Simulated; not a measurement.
An input:

```yaml
crystal:
  lattice:
    - [3.0180007592, 0.0, 0.0]
    - [-1.5090003796, 2.6136653261, 0.0]
    - [0.0, 0.0, 9.83385334]
  atoms:
    - { symbol: Li, position: [1.0, 1.0, 0.0] }
    - { symbol: Li, position: [0.0, 0.0, 0.5] }
    - { symbol: Li, position: [0.3333333333, 0.6666666667, 0.25] }
    - { symbol: Li, position: [0.6666666667, 0.3333333333, 0.75] }
hamiltonian:
  xc: pbe
  pseudopotentials:
    kind: paw
    paw:
      Li: "pseudopotentials/Li.paw"
basis:
  ecutwfc: 420
  fft_grid_basis: typed
kpoints:
  mp_grid: { grid: [16, 16, 5], shift: [0, 0, 0] }
magnetization:
  spin_polarized: false
scf:
  occupations: { method: fermi_dirac, width: 0.1 }
output:
  stress: true
```

Output

```
Engine: dft, x86_64-unknown-linux-gnu
Pseudopotentials: kind: paw
Pseudopotential: Li, paw, valence charge 3, recommended cutoff 420 eV (normal) 
Functional definition: PBE
  parameter kappa = 0.804
  parameter beta = 0.06672455060314922
  exchange = pbe_x(kappa = kappa, mu = beta*pi^2/3)
  correlation = pbe_c(beta = beta)
Crystal: 4 atoms, lattice volume = 77.570 Å³
Basis set: ecut = 420 eV, 1509 PW (Γ)
Bands: 10, of which v1, the nominal top of the filled ones, is band 6 counted from 1 (5 counted from 0)
Symmetry: 24 space group operations
Space group: P63/mmc (ITA 194), of the structure as read, at distance tolerance 4.3e-5 Å
k-points: 90 of 1280
Non-local potential: Li, projectors of the file, l = 0: 3, l = 1: 2, l = 2: 1
PAW form: soft (Blöchl's): semilocal exchange-correlation on the pseudo side does not see the compensation charge
PAW one-centre angular grid: Li, 110 points (default); XC on 64 Gauss nodes
Initial density: superposition of atomic densities (neutral atoms: chi_scale 0, normalization atom), corrected by the library's trained network
Initial wavefunctions: pseudopotential atomic-orbital guess
Functional: x = pbe(κ = 0.804, μ = 0.2195149727645171), c = pbe(β = 0.06672455060314922)
SCF iter   1: F=—  HF=-818.780289 eV  |F-HF|=—  |Δ(HF+E_count)|=         —  Δρ=2.03e-4  dr2=8.49e-5  ethr=1.77e-3  ⟨swp⟩=4.2  Hψ=5027  notcnv=0
SCF iter   2: F=—  HF=-818.780048 eV  |F-HF|=—  |Δ(HF+E_count)|=   2.42e-4  Δρ=1.33e-4  dr2=3.85e-5  ethr=7.07e-7  ⟨swp⟩=2.1  Hψ=2022  notcnv=0
SCF iter   3: F=—  HF=-818.780042 eV  |F-HF|=—  |Δ(HF+E_count)|=   5.60e-6  Δρ=2.54e-5  dr2=1.00e-6  ethr=3.21e-7  ⟨swp⟩=1.8  Hψ=1017  notcnv=0
iter 4 did not close the SCF: its close was put off for the readings that it lacked (scf_convergence_deferred on its scf_iter line)
SCF iter   4: F=-818.780041 eV  HF=-818.780041 eV  |F-HF|=3.63e-8  |Δ(HF+E_count)|=   5.02e-7  Δρ=6.84e-6  dr2=2.97e-8  ethr=8.36e-9  ⟨swp⟩=2.1  Hψ=1084  notcnv=0
iter 5 did not close the SCF: its close was put off for the readings that it lacked (scf_convergence_deferred on its scf_iter line)
SCF iter   5: F=-818.780041 eV  HF=-818.780041 eV  |F-HF|=2.68e-9  |Δ(HF+E_count)|=   2.94e-8  Δρ=1.28e-6  dr2=4.03e-9  ethr=2.48e-10  ⟨swp⟩=2.1  Hψ=1435  notcnv=0
SCF iter   6: F=-818.780041 eV  HF=-818.780041 eV  |F-HF|=2.14e-11  |Δ(HF+E_count)|=   1.20e-9  Δρ=2.05e-7  dr2=1.16e-11  ethr=3.35e-11  ⟨swp⟩=1.2  Hψ=2298  notcnv=0
SCF 1 converged in 6 iterations: F = -818.780041 eV  dr2 = 1.16e-11
SCF converged after 6 iterations
Free energy (F): -818.780041 eV
Harris-Foulkes:  -818.780041 eV  (|F-HF|=2.14e-11)
Internal energy: -818.719805 eV  (E = F + TS)
E sigma→0 (E₀):  -818.749923 eV
Entropy (-TS):   -0.060237 eV (-15.059 meV/atom)
Fermi energy:    1.154888 eV
--- Per-component energies (eV) ---
  E_band       = -362.974671
  E_kinetic    = 85.461428
  E_local      = -523.254059  (includes V_loc(G=0)·N_el)
  E_nonlocal   = -132.899132
  E_hartree    = 155.238269
  E_xc         = -40.556599
  E_vxc        = -52.217402  (∫ρ·V_xc dr)
  E_paw        = -84.069552  (= ΣΔE_a)
  E_vpaw       = -50.542144  (= ΣTr[D̂ρ^β])
  E_aug_tail   = 0.000032  (compensation charges beyond the density's cutoff)
  E_ewald      = -278.640193
  E_smearing   = -0.060237  (= −TS)
  E_closure    = 0.000000  (closes the sum)
  Σ components = -818.780041   (vs F -818.780041, Δ=0.00e0)
--- Stress (GPa, compression-positive) ---
        0.596849       0.000000       0.000000
       -0.000000       0.596849       0.000000
        0.000000       0.000000       0.703786
  P = ⅓ Tr σ = 0.6325 GPa (6.325 kbar)
```

Cost: the PBE equation of state behind this (4 atoms in its input) took 6.2 s of wall time on one thread (processor not recorded). The program was a development build.
